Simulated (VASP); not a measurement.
Set up this calculation in VASP 6.6.1, as the native input.

| Property | Result |
| --- | --- |
| Task | relaxation of cell and atoms |
| Functional | PBE |
| Potentials or basis | VASP PAW PBE potentials, release 64 (Li_sv, Br) |
| Cutoff | 600 eV |
| k mesh | 6 × 6 × 4 |
| Occupations | gaussian, width 0.02 eV |
| Spin | no spin polarisation |
| Dipole correction | no |
| Further INCAR settings | ALGO = Normal; EDIFF = 1e-07; IBRION = 2; EDIFFG = -0.01; NSW = 100; ISIF = 3 |

The structure of LiBr lies in POSCAR:

```
LiBr
1.0
    3.8623224056     -0.0000000030      0.0000000000
   -1.9311612002      3.3448693223      0.0000000000
    0.0000000000      0.0000000000      6.4596160719
Li Br
2 2
Direct
    0.0000000000      0.0000000000      0.0000000000
    0.0000000000      0.0000000000      0.5000000000
    0.3333333333      0.6666666667      0.7500000000
    0.6666666667      0.3333333333      0.2500000000
```

The cell was built by a generator and needn't be a form met in nature.

One way to write it, as run:

INCAR

```
SYSTEM = LiBr
PREC = Accurate
ENCUT = 600
EDIFF = 1E-7
ISMEAR = 0
SIGMA = 0.02
LREAL = .False.
LASPH = .True.
NELM = 100
ALGO = Normal
ISIF = 3
LWAVE = .False.
LCHARG = .False.
GGA = PE
IBRION = 2
NSW = 100
EDIFFG = -0.01
```

KPOINTS

```
regular mesh
0
Gamma
  6 6 4
  0 0 0
```

Potentials or basis: VASP PAW PBE potentials, release 64 (Li_sv, Br).

Launch:

```sh
$ cat potpaw_PBE.64/Li_sv/POTCAR potpaw_PBE.64/Br/POTCAR > POTCAR
$ mpirun -np 1 vasp_std > vasp.out
```

It gave:

| Item | Value |
| --- | --- |
| Relaxed volume | 20.84 Å³/atom |
| Relaxed cell | a = 3.861 Å, b = 3.861 Å, c = 6.456 Å, α = 90.00°, β = 90.00°, γ = 120.00° |
| Space group after relaxing (to 0.05 Å) | P6_3/mmc (No. 194) |
| Energy gained by relaxing | 0.0 meV/atom |
| Ionic steps | 2 |
| Pressure after relaxing | 0.0 GPa |
| Band gap on the k mesh | 4.91 eV, direct |

Caveat: the cutoff is under 1.25 times the usual one of these potentials, so pressure, stress and relaxed cells hold a basis-set (Pulay) error.

It took 34 s on 1 thread of Intel(R) Xeon(R) Platinum 8488C (Sapphire Rapids), on a shared host, peak memory 0.23 GiB.
